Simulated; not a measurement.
Trial structures of AlIn7: starts and ends

Theory: DFT PBE, scalar-relativistic, plane waves, PAW. All cells share a 420 eV cutoff and Γ-centred k meshes spaced about 0.3 Å⁻¹ or finer (0.25 for metals, 2π included). No spin polarisation in the final relaxations.

Each guess was relaxed in cell and atoms at zero pressure, within the symmetry of its start. Temperature and zero-point effects are left out. Coordination counts all near atoms (those within 1.25 times the shortest distance at each site; a plus sign parts nearer from farther groups; a slash parts the counts of unlike sites).

```
guess                            made from  start group  V start (Å³/atom)  end group  V end (Å³/atom)  coordination at the end  gap on mesh (eV)  E over the lowest end (meV/atom)
    1  a cell proposed by chemical analogy        Im-3m               23.1      Im-3m             26.6           Al 8+6, In 8+6                 0                                54
    2  a cell proposed by chemical analogy       P4/nmm               23.1     P4/nmm             26.1         Al 4+8, In 12/13                 0                                 0
    3  a cell proposed by chemical analogy       P4/mmm               23.1     P4/mmm             26.3             Al 12, In 12                 0                                19
    4                          random cell        F-43m               25.0      Fm-3m             26.3             Al 12, In 12                 0                                38
    5                           LiMg7 type        P-6m2               32.4      P-6m2             26.4             Al 12, In 12                 0                                42
    6  a cell proposed by chemical analogy        P-6m2               23.1          ?                ?                        ?                 ?                                 ?
```

Guess 6 as it starts:

Space group P-6m2 (No. 187). a = 3.200 Å, b = 3.200 Å, c = 20.880 Å, α = 90.00°, β = 90.00°, γ = 120.00°
```
atom  site  symmetry       x       y       z
  Al    1a      -6m2  0.0000  0.0000  0.0000
  In    2h       3m. 0.3333  0.6667  0.8750
  In    2g       3m. 0.0000  0.0000  0.7500
  In    2h       3m. 0.3333  0.6667  0.6250
  In    1b      -6m2  0.0000  0.0000  0.5000
```

Q: Predict the end of this guess and its energy over the lowest end.

A: It ends in Al and In ordered on hcp sites, space group P-6m2 (No. 187), with a = 3.328 Å, c = 22.046 Å, 26.4 Å³/atom and no gap. It lies 27 meV/atom over the lowest end, above guess 3 and below guess 4. Counting all near atoms, this end has Al 12, In 12 and the lowest (guess 2) has Al 4+8, In 12/13.

```cif
data_structure
_symmetry_space_group_name_H-M 'P-6m2'
_symmetry_Int_Tables_number 187
_cell_length_a 3.3281
_cell_length_b 3.3281
_cell_length_c 22.0460
_cell_angle_alpha 90.000
_cell_angle_beta 90.000
_cell_angle_gamma 120.000
_cell_volume 211.48
loop_
_atom_site_label
_atom_site_type_symbol
_atom_site_symmetry_multiplicity
_atom_site_Wyckoff_symbol
_atom_site_fract_x
_atom_site_fract_y
_atom_site_fract_z
_atom_site_occupancy
Al1 Al 1 a 0.00000 0.00000 0.00000 1
In1 In 2 h 0.33333 0.66667 0.88897 1
In2 In 2 g 0.00000 0.00000 0.75936 1
In3 In 2 h 0.33333 0.66667 0.62930 1
In4 In 1 b 0.00000 0.00000 0.50000 1
```

Formation energies are uncorrected and refer to the elements' standard structures at the same level.

Q: Is the lowest end bound against the elements?

A: No: its formation energy is +0.03 eV/atom. A positive value: parting into the elements would lower its energy.

The k mesh leaves some 4 meV/atom of noise in the energy of each metallic cell. Cells relaxed within their symmetry can be saddle points. A lower structure may well exist outside this small set. Some candidate types were left out of the draw beforehand, so a known form may be missing.

Cost: 12 of the runs behind this (PBE cell relaxation; inputs of 8 to 16 atoms) took 31 s to 20 min of wall time each (median 1.9 min), on one thread of AMD EPYC (Zen 3). Launch command: `dft run input.yaml --threads 1 --pin off --max-ram 2560MiB --backend cpu --events-out ev --progress --plain --runs-dir out`. The hosts were shared with other jobs. The program was a development build.
